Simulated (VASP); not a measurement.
# Ni (P6_3/mmc) in VASP: notebook

One crystal, Ni, is run at these levels: revPBE; tasks: single point.

All numbers are computed with VASP 6.6.1; they aren't measurements. Logs are shortened: lines on timing, memory, paths and dates and some standing lists are left out, and cuts for length are marked.

### 1 The structure

Symmetry: P6_3/mmc, No. 194, hexagonal system. Conventional cell: a = 2.501 Å, b = 2.501 Å, c = 8.195 Å, α = 90.00°, β = 90.00°, γ = 120.00°. Ni (site symmetry -3m) is surrounded by 12 Ni at 2.50 to 2.51 Å. Ni (site symmetry -6m2) has 12 Ni at 2.50 to 2.51 Å as nearest neighbours.

This isn't the form of Ni at room conditions, which is fcc.

### 2 Single point, revPBE

INCAR reads:

```
SYSTEM = Ni
PREC = Accurate
ENCUT = 520
EDIFF = 1E-7
ISMEAR = -1
SIGMA = 0.1
LREAL = .False.
LASPH = .True.
NELM = 80
ALGO = Fast
ISIF = 2
LWAVE = .False.
LCHARG = .False.
GGA = RE
NBANDS = 28
```

KPOINTS reads:

```
Automatic mesh
0
Gamma
  19 19 5
  0 0 0
```

POSCAR reads:

```
Ni
1.0
    2.5010789722      0.0000000000      0.0000000000
   -1.2505394861      2.1659979268      0.0000000000
    0.0000000000      0.0000000000      8.1945720621
Ni
4
Direct
    0.0000000000      0.0000000000      0.0000000000
    0.0000000000      0.0000000000      0.5000000000
    0.3333333333      0.6666666667      0.2500000000
    0.6666666667      0.3333333333      0.7500000000
```

Potentials or basis: VASP PAW PBE potentials, release 64 (Ni).

Launch:

```console
cat potpaw_PBE.64/Ni/POTCAR > POTCAR
mpirun -np 1 vasp_std > vasp.out
```

OUTCAR:

```text
SYSTEM = Ni
   PREC = Accurate
   ENCUT = 520
   EDIFF = 1E-7
   ISMEAR = -1
   LREAL = .False.
   LASPH = .True.
   NELM = 80
   ISIF = 2
   GGA = RE

 ion  position               nearest neighbor table
   1  0.000  0.000  0.000-   3 2.51   4 2.51   4 2.51   3 2.51   4 2.51   3 2.51
   2  0.000  0.000  0.500-   3 2.51   4 2.51   4 2.51   3 2.51   4 2.51   3 2.51
   3  0.333  0.667  0.250-   1 2.51   2 2.51   1 2.51   2 2.51   1 2.51   2 2.51
   4  0.667  0.333  0.750-   1 2.51   2 2.51   1 2.51   2 2.51   1 2.51   2 2.51

  LATTYP: Found a hexagonal cell.
 ALAT       =     2.5010789722
 C/A-ratio  =     3.2764147607

  Lattice vectors:

 A1 = (   2.5010789722,   0.0000000000,   0.0000000000)
 A2 = (  -1.2505394861,   2.1659979268,   0.0000000000)
 A3 = (   0.0000000000,   0.0000000000,   8.1945720621)

Analysis of symmetry for initial positions (statically):
=====================================================================
 Subroutine PRICEL returns:
 Original cell was already a primitive cell.

 Routine SETGRP: Setting up the symmetry group for a
 hexagonal supercell.

 Subroutine GETGRP returns: Found 24 space group operations
 (whereof 12 operations were pure point group operations)
 out of a pool of 24 trial point group operations.

The static configuration has the point symmetry D_3d.
 The point group associated with its full space group is D_6h.

Analysis of symmetry for dynamics (positions and initial velocities):
=====================================================================
 Subroutine PRICEL returns:
 Original cell was already a primitive cell.

 Routine SETGRP: Setting up the symmetry group for a
 hexagonal supercell.

 Subroutine GETGRP returns: Found 24 space group operations
 (whereof 12 operations were pure point group operations)
 out of a pool of 24 trial point group operations.

The dynamic configuration has the point symmetry D_3d.
 The point group associated with its full space group is D_6h.

 Subroutine INISYM returns: Found 24 space group operations
 (whereof 12 operations are pure point group operations),
 and found     1 'primitive' translations

----------------------------------------------------------------------------------------

                                     Primitive cell

  volume of cell :      44.3927

  direct lattice vectors                    reciprocal lattice vectors
     2.501078972  0.000000000  0.000000000     0.399827439  0.230840479  0.000000000
    -1.250539486  2.165997927  0.000000000     0.000000000  0.461680959  0.000000000
     0.000000000  0.000000000  8.194572062     0.000000000  0.000000000  0.122031998

  length of vectors
     2.501078972  2.501078972  8.194572062     0.461680959  0.461680959  0.122031998

  position of ions in fractional coordinates (direct lattice)
     0.000000000  0.000000000  0.000000000
     0.000000000  0.000000000  0.500000000
     0.333333333  0.666666667  0.250000000
     0.666666667  0.333333333  0.750000000

  ion indices of the primitive-cell ions
   primitive index   ion index
                 1           1
                 2           2
                 3           3
                 4           4

----------------------------------------------------------------------------------------

 KPOINTS: Automatic mesh

Automatic generation of k-mesh.
 Grid dimensions read from file:
 generate k-points for:   19   19    5

 Generating k-lattice:

  Cartesian coordinates                     Fractional coordinates (reciprocal lattice)
     0.021043549  0.012149499  0.000000000     0.052631579 -0.000000000  0.000000000
     0.000000000  0.024298998  0.000000000     0.000000000  0.052631579  0.000000000
     0.000000000  0.000000000  0.024406400     0.000000000  0.000000000  0.200000000

  Length of vectors
     0.024298998  0.024298998  0.024406400

  Shift w.r.t. Gamma in fractional coordinates (k-lattice)
     0.000000000  0.000000000  0.000000000

 Subroutine IBZKPT returns following result:
 ===========================================

 Found    120 irreducible k-points:

 Following reciprocal coordinates:
            Coordinates               Weight
  0.000000  0.000000  0.000000      1.000000
  0.052632  0.000000  0.000000      6.000000
  0.105263  0.000000  0.000000      6.000000
  0.157895  0.000000  0.000000      6.000000
  0.210526  0.000000  0.000000      6.000000
  0.263158  0.000000  0.000000      6.000000
[... 16 lines left out ...]
  0.263158  0.105263  0.000000     12.000000
  0.315789  0.105263  0.000000     12.000000
 [... further k-points ...]
   k-points           NKPTS =    120   k-points in BZ     NKDIM =    120   number of bands    NBANDS=     28
   number of dos      NEDOS =    301   number of ions     NIONS =      4
   total plane-waves  NPLWV =  25600
   dimension x,y,z NGX =    20 NGY =   20 NGZ =   64
   dimension x,y,z NGXF=    40 NGYF=   40 NGZF=  128
   ions per type =               4
   NGX,Y,Z   is equivalent  to a cutoff of  13.29, 13.29, 12.98 a.u.
   NGXF,Y,Z  is equivalent  to a cutoff of  26.59, 26.59, 25.97 a.u.
 SYSTEM =  Ni
   PREC   = accura    normal or accurate (medium, high low for compatibility)
   ISTART =      0    job   : 0-new  1-cont  2-samecut
   ICHARG =      2    charge: 1-file 2-atom 10-const
   ISPIN  =      1    spin polarized calculation?
   LNONCOLLINEAR =      F non collinear calculations
   LSORBIT =      F    spin-orbit coupling
   LASPH  =      T    aspherical Exc in radial PAW
   ENCUT  =  520.0 eV  38.22 Ry    6.18 a.u.   4.65  4.65 15.24*2*pi/ulx,y,z
   NELM   =     80;   NELMIN=  2; NELMDL= -5     # of ELM steps
   EDIFF  = 0.1E-06   stopping-criterion for ELM
   LREAL  =      F    real-space projection
   EDIFFG = 0.1E-05   stopping-criterion for IOM
   NSW    =      0    number of steps for IOM
   IBRION =     -1    ionic relax: 0-MD 1-quasi-New 2-CG
   NFREE  =      0    steps in history (QN), initial steepest desc. (CG)
   ISIF   =      2    stress and relaxation
   ISYM   =      2    0-nonsym 1-usesym 2-fastsym
   POTIM  = 0.5000    time-step for ionic-motion
   TEBEG  =    0.0;   TEEND  =   0.0 temperature during run
   PSTRESS=    0.0 pullay stress
   NELECT =      40.0000    total number of electrons
   NUPDOWN=      -1.0000    fix difference up-down
   EMIN   =  10.00;   EMAX   =-10.00  energy-range for DOS
   EFERMI =   0.00;   METHOD = LEGACY
   ISMEAR =    -1;   SIGMA  =   0.10  broadening in eV -4-tet -1-fermi 0-gaus
   EFERMI_NEDOS =   21; number of points for ismear=-14 and -15
   IALGO  =     68    algorithm
   IMIX   =      4    mixing-type and parameters
     AMIX     =   0.40;   BMIX     =  1.00
     AMIX_MAG =   1.60;   BMIX_MAG =  1.00
  volume/ion in A,a.u.               =      11.10        74.89
  Fermi-wavevector in a.u.,A,eV,Ry     =   1.581215  2.988063 34.017842  2.500241
  Thomas-Fermi vector in A             =   2.681324
   LORBIT       =      0    0 simple, 1 ext, 2 COOP (PROOUT), +10 PAW based schemes
   GGA     = RE    functional components
   LHFCALC =     F    Hartree Fock is set to
   AEXX    =    0.0000 exact exchange contribution
   IVDW    =     0    specifies the selected vdW correction
   LEPSILON=     F    determine dielectric tensor
   LRPA    =     F    only Hartree local field effects (RPA)
 non-spin polarized calculation
 RMM-DIIS sequential band-by-band and
  energy-cutoff  :      520.00
  volume of cell :       44.39
 maximum number of plane-waves:      1218
 NGX is ok and might be reduce to    20
   NGX =  9   NGY =  9   NGZ = 31

 number of electron      40.0000023 magnetization

 Free energy of the ion-electron system (eV)
  ---------------------------------------------------
  ext. energy  EPLUGINS =         0.00000000
  ---------------------------------------------------
  free energy    TOTEN  =       -20.17567530 eV

  energy without entropy =      -19.80814829  energy(sigma->0) =      -19.99191179

 E-fermi :   9.0484     XC(G=0): -13.0458

 val. band max:        9.0468009172   @ k =   0.2632   0.1053   0.4000
 cond. band min:       9.0484823849   @ k =   0.3158   0.2632   0.4000
 fundamental gap:      0.0016814676
 Fermi energy:         9.0483984229

 k-point     1 :       0.0000    0.0000    0.0000
  band No.  band energies     occupation
      1       0.3195      2.00000
      2       2.5293      2.00000
      3       2.5294      2.00000
      4       4.7163      2.00000
      5       6.8573      2.00000
      6       6.8844      2.00000
[... 20 lines left out ...]
     27      23.4253      0.00000
     28      31.3254      0.00000

 k-point     2 :       0.0526    0.0000    0.0000
  band No.  band energies     occupation
      1       0.4148      2.00000
      2       2.6136      2.00000
      3       2.6137      2.00000
      4       4.7780      2.00000
      5       6.8062      2.00000
      6       6.8589      2.00000
[... 20 lines left out ...]
     27      23.4957      0.00000
     28      30.5111      0.00000

 k-point     3 :       0.1053    0.0000    0.0000
  band No.  band energies     occupation
      1       0.6980      2.00000
      2       2.8603      2.00000
      3       2.8605      2.00000
      4       4.9537      2.00000
      5       6.6847      2.00000
      6       6.7916      2.00000
[... 20 lines left out ...]
     27      23.7039      0.00000
     28      28.1792      0.00000

 k-point     4 :       0.1579    0.0000    0.0000
  band No.  band energies     occupation
      1       1.1594      2.00000
      2       3.2476      2.00000
      3       3.2480      2.00000
      4       5.2113      2.00000
      5       6.5421      2.00000
      6       6.6907      2.00000
[... 578 lines left out ...]
     27      23.0942      0.00000
     28      23.1779      0.00000

 k-point    23 :       0.2632    0.1053    0.0000
  band No.  band energies     occupation
      1       3.5737      2.00000
      2       4.7694      2.00000
      3       4.7830      2.00000
      4       5.7816      2.00000
      5       6.0183      2.00000
      6       6.3078      2.00000
[... 20 lines left out ...]
     27      21.0392      0.00000
     28      21.1402      0.00000

 k-point    24 :       0.3158    0.1053    0.0000
  band No.  band energies     occupation
      1       4.3156      2.00000
      2       4.9535      2.00000
      3       5.0139      2.00000
      4       5.6838      2.00000
      5       5.9702      2.00000
      6       6.1566      2.00000
[... 20 lines left out ...]
     27      19.2257      0.00000
     28      19.4478      0.00000

 [... further k-points ...]
[... 5 lines left out ...]
  --------------------------------------------------------------------------------------
  -------------------------------------------------------------------------------------
  Total        0.0573400      0.0573400      0.0430984      0.0000000      0.0000000     -0.0000000
  in kB        2.0694578      2.0694578      1.5554634      0.0000000      0.0000000     -0.0000000
  external PRESSURE =       1.8981264 kB  Pullay stress =       0.0000000 kB

 VOLUME and BASIS-vectors are now :
 -----------------------------------------------------------------------------
  energy-cutoff  :      520.00
  volume of cell :       44.39
      direct lattice vectors                 reciprocal lattice vectors
     2.501078972  0.000000000  0.000000000     0.399827439  0.230840479  0.000000000
    -1.250539486  2.165997927  0.000000000     0.000000000  0.461680959  0.000000000
     0.000000000  0.000000000  8.194572062     0.000000000  0.000000000  0.122031998

 POSITION                                       TOTAL-FORCE (eV/Angst)
 -----------------------------------------------------------------------------------
      0.00000      0.00000      0.00000        -0.000000      0.000000      0.000000
      0.00000      0.00000      4.09729        -0.000000      0.000000      0.000000
     -0.00000      1.44400      2.04864        -0.000000     -0.000000      0.000000
      1.25054      0.72200      6.14593         0.000000      0.000000      0.000000
 -----------------------------------------------------------------------------------
    total drift:                                0.000000     -0.000000      0.000000

  FREE ENERGIE OF THE ION-ELECTRON SYSTEM (eV)
  ---------------------------------------------------
  free  energy   TOTEN  =       -20.1756753041 eV

  energy  without entropy=      -19.8081482854  energy(sigma->0) =      -19.99191179
```

Run time: 2.6 min. Hardware: 1 thread of Intel Xeon Platinum 8488C (Sapphire Rapids), shared host; peak memory 0.23 GiB.

What came out:

```
Free energy            : -20.1757 eV
Pressure               : 0.2 GPa
Band gap on the k mesh : none (metal or under the smearing width)
```

Caveat: the PAW data sets were made with another functional, which shifts forces and pressure a little; the run has no spin polarisation.

### 3 Single point, revPBE

This run uses another cell than the first one, of 10.21 Å³/atom, 0.920 times its volume.

INCAR reads:

```
PREC     = Accurate       # precision mode
ENCUT    = 520            # plane-wave cutoff, eV
EDIFF    = 1E-6           # SCF threshold, eV
ISMEAR   = -1             # smearing method
SIGMA    = 0.1            # smearing width, eV
LREAL    = F              # projectors in reciprocal space
LASPH    = T              # aspherical terms in the spheres
NELM     = 100            # most SCF steps
ALGO     = Fast           # electronic algorithm
ISIF     = 2              # what is computed and relaxed
LWAVE    = F              # write WAVECAR
LCHARG   = F              # write CHGCAR
GGA      = RE             # functional
NBANDS   = 28             # bands
```

KPOINTS reads:

```
Automatic mesh
0
Gamma
  16 16 5
```

POSCAR reads:

```
Ni
1.0
    2.4325214619      0.0000000000      0.0000000000
   -1.2162607309      2.1066253812      0.0000000000
    0.0000000000      0.0000000000      7.9699492232
Ni
4
Direct
    0.0000000000      0.0000000000      0.0000000000
    0.0000000000      0.0000000000      0.5000000000
    0.3333333333      0.6666666667      0.2500000000
    0.6666666667      0.3333333333      0.7500000000
```

Potentials or basis: VASP PAW PBE potentials, release 64 (Ni).

Launch:

```console
cat potpaw_PBE.64/Ni/POTCAR > POTCAR
mpirun -np 1 vasp_std > vasp.out
```

Wall time 1.8 min (1 thread of Intel Xeon Platinum 8488C (Sapphire Rapids), shared host); peak memory 0.2 GiB.

Results (log left out):

| Property | Result |
| --- | --- |
| Free energy | -19.9797 eV |
| Pressure | 18.9 GPa |
| Band gap on the k mesh | none (metal or under the smearing width) |

Stress tensor (GPa, compression positive):
```
18.93  0.00  0.00
 0.00 18.93  0.00
 0.00  0.00 18.84
```

Levels at points of the mesh, in eV from the Fermi level:
```
           k point  band 17  band 18  band 19  band 20  band 21  band 22  band 23  band 24
(0.00, 0.00, 0.00)    -1.07    -0.74    -0.74    -0.49    -0.49    -0.33    -0.10    -0.10
(0.50, 0.00, 0.00)     0.02     0.10     0.10     0.12     0.34     1.45     2.77     3.35
```

Caveat: so large a pressure means that the cell lies far from this level's equilibrium, or that cutoff or potentials fall short; the potentials were made for another functional, which shifts forces and pressure; the run has no spin polarisation.

### 4 Single point, revPBE

This run uses another cell than the first one, of 11.99 Å³/atom, 1.080 times its volume.

INCAR reads:

```
  PREC = Accurate
  ENCUT = 520
  EDIFF = 1E-6
  ISMEAR = -1
  SIGMA = 0.1
  LREAL = F
  LASPH = T
  NELM = 60
  ALGO = Normal
  ISIF = 2
  LWAVE = F
  LCHARG = F
  GGA = RE
  NBANDS = 28
```

KPOINTS is that of step 3.

POSCAR reads:

```
Ni
1.0
    2.5660709299      0.0000000000      0.0000000000
   -1.2830354650      2.2222826132      0.0000000000
    0.0000000000      0.0000000000      8.4075126717
Ni
4
Direct
    0.0000000000      0.0000000000      0.0000000000
    0.0000000000      0.0000000000      0.5000000000
    0.3333333333      0.6666666667      0.2500000000
    0.6666666667      0.3333333333      0.7500000000
```

Potentials or basis: VASP PAW PBE potentials, release 64 (Ni).

Launch:

```console
cat potpaw_PBE.64/Ni/POTCAR > POTCAR
mpirun -np 1 vasp_std > vasp.out
```

OUTCAR:

```text
PREC = Accurate
   ENCUT = 520
   EDIFF = 1E-6
   ISMEAR = -1
   LREAL = F
   LASPH = T
   NELM = 60
   ISIF = 2
   GGA = RE

 ion  position               nearest neighbor table
   1  0.000  0.000  0.000-   3 2.57   4 2.57   4 2.57   3 2.57   4 2.57   3 2.57
   2  0.000  0.000  0.500-   3 2.57   4 2.57   4 2.57   3 2.57   4 2.57   3 2.57
   3  0.333  0.667  0.250-   1 2.57   2 2.57   1 2.57   2 2.57   1 2.57   2 2.57
   4  0.667  0.333  0.750-   1 2.57   2 2.57   1 2.57   2 2.57   1 2.57   2 2.57

  LATTYP: Found a hexagonal cell.
 ALAT       =     2.5660709299
 C/A-ratio  =     3.2764147607
[... 938 lines left out ...]

 [... further k-points ...]
[... 5 lines left out ...]
  --------------------------------------------------------------------------------------
  -------------------------------------------------------------------------------------
  Total       -3.4055267     -3.4055267     -3.4292907      0.0000000      0.0000000      0.0000000
  in kB     -113.8044911   -113.8044911   -114.5986245      0.0000000      0.0000000      0.0000000
  external PRESSURE =    -114.0692023 kB  Pullay stress =       0.0000000 kB

 VOLUME and BASIS-vectors are now :
 -----------------------------------------------------------------------------
  energy-cutoff  :      520.00
  volume of cell :       47.94
      direct lattice vectors                 reciprocal lattice vectors
     2.566070930  0.000000000  0.000000000     0.389700841  0.224993886  0.000000000
    -1.283035465  2.222282613  0.000000000     0.000000000  0.449987771  0.000000000
     0.000000000  0.000000000  8.407512672     0.000000000  0.000000000  0.118941242

 POSITION                                       TOTAL-FORCE (eV/Angst)
 -----------------------------------------------------------------------------------
      0.00000      0.00000      0.00000         0.000000      0.000000     -0.000000
      0.00000      0.00000      4.20376         0.000000      0.000000     -0.000000
     -0.00000      1.48152      2.10188        -0.000000      0.000000     -0.000000
      1.28304      0.74076      6.30563         0.000000     -0.000000      0.000000
 -----------------------------------------------------------------------------------
    total drift:                                0.000000     -0.000000      0.000000

  FREE ENERGIE OF THE ION-ELECTRON SYSTEM (eV)
  ---------------------------------------------------
  free  energy   TOTEN  =       -20.0399909810 eV

  energy  without entropy=      -19.6502956237  energy(sigma->0) =      -19.84514330
```

Wall time 2 min (1 thread of Intel Xeon Platinum 8488C (Sapphire Rapids), shared host); peak memory 0.22 GiB.

Results:

```
Free energy            : -20.0400 eV
Pressure               : -11.4 GPa
Band gap on the k mesh : none (metal or under the smearing width)
```

Caveat: the PAW data sets were made with another functional, which shifts forces and pressure a little; the run has no spin polarisation. Spin polarisation is off, so any magnetic state and its effect on volume and gap are missing.

### 5 Summary

| cell | k mesh | gap on the mesh (eV) | pressure (GPa) |
| --- | --- | --- | --- |
| P6_3/mmc, 11.1 Å³/atom | 19 × 19 × 5 | none | 0.2 |
| P6_3/mmc, 10.21 Å³/atom | 16 × 16 × 5 | none | 18.9 |
| P6_3/mmc, 11.99 Å³/atom | 16 × 16 × 5 | none | -11.4 |

Alike in all rows: task single point; level revPBE; potentials or basis VASP PAW PBE potentials, release 64 (Ni); no spin polarisation; cutoff (eV) 520; smearing fermi-dirac 0.1 eV.

Every run on the cell as given and a fine mesh finds a metal.

Caveats: the run has no spin polarisation; the PAW data sets were made with another functional, which shifts forces and pressure a little (some runs); so large a pressure means that the cell lies far from this level's equilibrium, or that cutoff or potentials fall short (some runs); the potentials were made for another functional, which shifts forces and pressure (some runs).

Total energies depend on the potentials used, so only differences within one code and one set of settings carry meaning.
